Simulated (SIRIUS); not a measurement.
TePt:

```
Te Pt
1.0
     0.00000    2.87303    2.87303
     2.87303    0.00000    2.87303
     2.87303    2.87303    0.00000
Te Pt
1 1
Direct
  0.75000 0.75000 0.75000
  0.00000 0.00000 0.00000
```

The cell was built by a generator and needn't be a form met in nature.

Base run:

```yaml
Program: SIRIUS 7.10.0
Functional: GAM
Potentials_or_basis: PseudoDojo 0.4.1 PBE standard (scalar relativistic)
Cutoff: 1152 eV
Density_cutoff: 4606 eV
k_mesh: 7 × 7 × 7
Occupations: fermi-dirac, width 0.05 eV
Spin: no spin polarisation
```

Its results: band gap on the k mesh none (metal or under the smearing width); pressure 23.5 GPa.

Problem. The run is repeated on the same cell with these changes: functional from GAM to LDA; libxc names from ["XC_GGA_X_GAM", "XC_GGA_C_GAM"] to ["XC_LDA_X", "XC_LDA_C_PW"]. What comes out?

Solution. Band gap on the k mesh none (metal or under the smearing width); pressure 12.1 GPa.

Caveats: the potentials were made for another functional, which shifts forces and pressure.

Wall times with 2 atoms in the input: LDA single point, 43 s; GAM single point, 67 s. They ran on one thread of Arm Neoverse V2. This isn't a like-for-like benchmark. The hosts were shared with other jobs, which can slow a run.
